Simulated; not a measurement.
**Structure relaxation of Re₂Te₃**

Computed with DFT PBE, scalar-relativistic, plane waves, PAW. Cutoff 420 eV, Γ-centred k mesh, Gaussian smearing, no spin polarisation in the final step.

Re₂Te₃ was placed on the corundum structure type (R-3c, No. 167), with Re in place of Al, Te in place of O, at a guessed volume.

```
CELL_PARAMETERS angstrom
3.45219 1.99313 6.28351
-3.45219 1.99313 6.28351
0.00000 -3.98625 6.28351
ATOMIC_POSITIONS crystal
Re 0.85218 0.85218 0.85218
Re 0.64782 0.64782 0.64782
Re 0.14782 0.14782 0.14782
Re 0.35218 0.35218 0.35218
Te 0.05625 0.44375 0.75000
Te 0.75000 0.05625 0.44375
Te 0.44375 0.75000 0.05625
Te 0.94375 0.55625 0.25000
Te 0.25000 0.94375 0.55625
Te 0.55625 0.25000 0.94375
```

Cell and atoms relax at zero pressure; the relaxation can't lower the symmetry of the start. After a coarse first stage the cell is made exact in the group found at 0.06 Å.

Energies over the elements count from the elements' standard structures at the same level, with no empirical corrections.

Q: Describe the relaxed structure.

A: It keeps R-3c (No. 167), but not the shape of the type it started on. Conventional cell: a = 7.155 Å, c = 15.912 Å. Re has 1 Re at 2.60 Å and 6 Te at 2.72–2.75 Å; Te is coordinated by 4 Re at 2.72–2.75 Å.

Space group R-3c:H (No. 167). a = 7.155 Å, b = 7.155 Å, c = 15.912 Å, α = 90.00°, β = 90.00°, γ = 120.00°
```
atom site symmetry x y z
  Re   12c        3.  0.3333  0.6667  0.4985
  Te   18e        .2  0.0052  0.3333  0.0833
```

Q: What are its volume, energy, density and gap?

A: The volume per atom is 23.52 Å³, the density is 10.67 g/cm³ and the energy over the elements is 0.33 eV/atom. The gap on the 6×6×6 mesh is 0 eV (a metal).

The final run used a 6×6×6 mesh on its 10-atom cell and 0.10 eV smearing. For metals, differences of a few meV/atom aren't resolved. Spin–orbit coupling is left out. Symmetry constrained the relaxation, so the result can be a saddle point. The steps took about 6 core-minutes in all.